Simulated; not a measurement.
**N started on an O site next to an O vacancy in monoclinic HfO2, 95 atoms, charge +1 (first site at 0.464, 0.419, 0.580 in fractions of the cell)**

All numbers come from an electronic-structure code (PAW, plane waves, no spin–orbit coupling) at the single k point (¼, ¼, ¼) without its symmetry partners. The atoms were relaxed with PBEsol in a fixed cell; other functionals are single points on those atoms unless said otherwise. The valence top and gap of the host come from its small cell on a dense mesh, with the band extrema sought between the mesh points, lined up by the mean potential, PBEsol gap 3.97 eV, HSE06 gap 5.67 eV, r²SCAN gap 4.58 eV. The charge correction uses an assumed dielectric constant of 18.

Relaxed structure:

```cif
data_structure
_symmetry_space_group_name_H-M 'P 1'
_symmetry_Int_Tables_number 1
_cell_length_a 10.1921
_cell_length_b 10.3531
_cell_length_c 10.5413
_cell_angle_alpha 90.000
_cell_angle_beta 99.608
_cell_angle_gamma 90.000
_cell_volume 1096.71
loop_
_atom_site_label
_atom_site_type_symbol
_atom_site_fract_x
_atom_site_fract_y
_atom_site_fract_z
_atom_site_occupancy
Hf1 Hf 0.14133 0.01779 0.10089 1
Hf2 Hf 0.13652 0.02342 0.60358 1
Hf3 Hf 0.13876 0.52093 0.10548 1
Hf4 Hf 0.13594 0.53144 0.60989 1
Hf5 Hf 0.63862 0.02027 0.10386 1
Hf6 Hf 0.64118 0.02167 0.60529 1
Hf7 Hf 0.63829 0.52198 0.10479 1
Hf8 Hf 0.62738 0.51635 0.60428 1
Hf9 Hf 0.36347 0.27099 0.14586 1
Hf10 Hf 0.37303 0.26818 0.65728 1
Hf11 Hf 0.36259 0.77043 0.14537 1
Hf12 Hf 0.36120 0.77412 0.64533 1
Hf13 Hf 0.85867 0.27266 0.14541 1
Hf14 Hf 0.86118 0.27239 0.64675 1
Hf15 Hf 0.86236 0.77055 0.14565 1
Hf16 Hf 0.85712 0.77099 0.64697 1
Hf17 Hf 0.37515 0.48493 0.38952 1
Hf18 Hf 0.36152 0.47906 0.89567 1
Hf19 Hf 0.36515 0.97751 0.39400 1
Hf20 Hf 0.36251 0.97881 0.89548 1
Hf21 Hf 0.86145 0.47938 0.39832 1
Hf22 Hf 0.86134 0.47987 0.89641 1
Hf23 Hf 0.86072 0.97744 0.39664 1
Hf24 Hf 0.86261 0.97768 0.89650 1
Hf25 Hf 0.12957 0.21947 0.34067 1
Hf26 Hf 0.13784 0.22841 0.85313 1
Hf27 Hf 0.13909 0.73012 0.35349 1
Hf28 Hf 0.13907 0.73027 0.85668 1
Hf29 Hf 0.64041 0.22848 0.35409 1
Hf30 Hf 0.64344 0.22725 0.85864 1
Hf31 Hf 0.64407 0.73094 0.35354 1
Hf32 Hf 0.63819 0.72856 0.85426 1
O1 O 0.03182 0.16249 0.16806 1
O2 O 0.03319 0.16765 0.67123 1
O3 O 0.03522 0.66681 0.17183 1
O4 O 0.03318 0.66863 0.67358 1
O5 O 0.53684 0.16960 0.16823 1
O6 O 0.54175 0.16798 0.67544 1
O7 O 0.53799 0.67117 0.16996 1
O8 O 0.53589 0.67322 0.66698 1
O9 O 0.46215 0.42289 0.08173 1
O10 O 0.46381 0.92015 0.08109 1
O11 O 0.46164 0.92565 0.58101 1
O12 O 0.96603 0.41639 0.08031 1
O13 O 0.96966 0.41610 0.57857 1
O14 O 0.96644 0.91636 0.07925 1
O15 O 0.96375 0.91786 0.58117 1
O16 O 0.46850 0.33257 0.32401 1
O17 O 0.46580 0.32632 0.84071 1
O18 O 0.46575 0.83069 0.33161 1
O19 O 0.46345 0.83017 0.82973 1
O20 O 0.96668 0.33114 0.33036 1
O21 O 0.96414 0.33321 0.82908 1
O22 O 0.96309 0.82824 0.33146 1
O23 O 0.96339 0.83034 0.83003 1
O24 O 0.03463 0.07581 0.41813 1
O25 O 0.03633 0.08110 0.92033 1
O26 O 0.04015 0.57641 0.42176 1
O27 O 0.03593 0.58208 0.92278 1
O28 O 0.53565 0.08377 0.42163 1
O29 O 0.53821 0.07813 0.91978 1
O30 O 0.54384 0.57850 0.41414 1
O31 O 0.53583 0.57962 0.91894 1
O32 O 0.22249 0.37818 0.25301 1
O33 O 0.22192 0.37846 0.73303 1
O34 O 0.22470 0.87775 0.23935 1
O35 O 0.22192 0.87869 0.73899 1
O36 O 0.72551 0.37979 0.24133 1
O37 O 0.72066 0.37831 0.74100 1
O38 O 0.72430 0.87883 0.24061 1
O39 O 0.72265 0.87932 0.74065 1
O40 O 0.27730 0.12937 0.00883 1
O41 O 0.26399 0.15814 0.50780 1
O42 O 0.27671 0.62905 0.00992 1
O43 O 0.27176 0.63260 0.50837 1
O44 O 0.77777 0.12924 0.01104 1
O45 O 0.77729 0.12882 0.51040 1
O46 O 0.77606 0.62870 0.01074 1
O47 O 0.77611 0.62822 0.51125 1
O48 O 0.27673 0.11815 0.25706 1
O49 O 0.27409 0.11776 0.76064 1
O50 O 0.27644 0.62399 0.25764 1
O51 O 0.27575 0.62336 0.76150 1
O52 O 0.77662 0.12058 0.26041 1
O53 O 0.77968 0.12042 0.76130 1
O54 O 0.77824 0.62068 0.26078 1
O55 O 0.77417 0.62005 0.76069 1
O56 O 0.22319 0.37088 0.99164 1
O57 O 0.22504 0.87751 0.48840 1
O58 O 0.22459 0.87085 0.98993 1
O59 O 0.72402 0.37068 0.49176 1
O60 O 0.72453 0.37143 0.99226 1
O61 O 0.72247 0.87119 0.49137 1
O62 O 0.72421 0.87040 0.99062 1
N1 N 0.43664 0.42391 0.57263 1
```

Chemical potentials μ are those of reference phases of the elements at zero temperature by the same functional (the usual solids, diamond for C, grey Sn, and the molecules H2, N2, O2, F2, Cl2, Br2 and S8).

```tsv
functional	E(defect) − E(host) − Σ nμ + q·E_VBM (eV)	monopole (eV)	alignment (eV)	formation energy at E_F = VBM (eV)	moment (μB)	wall time, shared host
PBEsol	7.17	0.11	-0.12	7.16	0 (no spin)	6.6 s on NVIDIA GB200 (relaxation)
HSE06	6.38	0.11	-0.11	6.38	0 (no spin)	51 s on NVIDIA GB200
r²SCAN	7.34	0.11	-0.11	7.34	0 (no spin)	5.5 s on NVIDIA GB200
```

HSE06 one-electron levels near the gap (the ten most localised at most), from the host's valence top, not corrected for the charge's images:

| level (eV) | spin | filling | atoms sharing it | element of the atom with most weight |
| --- | --- | --- | --- | --- |
| -0.29 | both | 2.00 | 13.6 | N |
| -0.19 | both | 2.00 | 18.3 | N |
| -0.08 | both | 2.00 | 20.0 | O |
| 0.09 | both | 2.00 | 4.8 | N |
| 0.93 | both | 2.00 | 2.6 | N |
| 4.85 | both | 0.00 | 12.2 | Hf |
| 5.94 | both | 0.00 | 60.6 | spread |

r²SCAN one-electron levels near the gap (the ten most localised at most), from the host's valence top, not corrected for the charge's images:

```tsv
level (eV)	spin	filling	atoms sharing it	element of the atom with most weight
-0.20	both	2.00	18.0	O
-0.08	both	2.00	20.0	O
0.03	both	2.00	6.1	N
0.78	both	2.00	2.8	N
3.86	both	0.00	12.3	Hf
4.83	both	0.00	62.1	spread
```

All elements are taken at their own reference at once; growth conditions shift these energies, within the limits that competing phases set.

One k point and a cell of this size can leave errors of several tenths of an eV in such numbers.
